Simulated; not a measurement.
**Structures of Cs₃Hf: which is lowest?**

Plane-wave DFT with scalar-relativistic PAW potentials, cutoff 420 eV, Γ-centred meshes chosen by cell and gap, Gaussian smearing with energies taken to zero width. Every cell was relaxed (cell and atoms) in a run of its own, within the symmetry of its start. Functional: PBE.

Relaxed structures (starts from databases or built by putting these elements on another compound's sites):
A. Pm-3n, 8 atoms in the computed cell, a = 7.951 Å; sites (symmetry × multiplicity) Cs -4m.2 × 6, Hf m-3. × 2; start: built
B. Pm-3m, 4 atoms in the computed cell, a = 6.346 Å; sites (symmetry × multiplicity) Cs 4/mm.m × 3, Hf m-3m × 1; start: built

Question: Rank them by energy. Could pressure change the order?

Answer:
| structure | group | E − E(lowest) (meV/atom) | V (Å³/atom) | gap on mesh (eV) |
| --- | --- | --- | --- | --- |
| A | Pm-3n | 0.0 | 62.84 | 0.00 |
| B | Pm-3m | 22.2 | 63.88 | 0.00 |

A is lowest, 22 meV/atom under B. The lowest is also the densest of these, so pressure wouldn't bring one of the others in at first order. Other structures may lie lower than all of these, and vibrations aren't counted.

Spin-orbit coupling is left out, which matters for the bands of heavy elements.

Cost: of two timed runs behind this (PBE cell relaxation; inputs of 4 to 8 atoms), the shorter took 49 s of wall time and the longer 3.8 min, on one thread of Arm Neoverse V1. Launch command: `dft run input.yaml --threads 1 --pin off --max-ram 2560MiB --backend cpu --events-out ev --progress --plain --runs-dir out`. The hosts were shared, and the program was a development build.
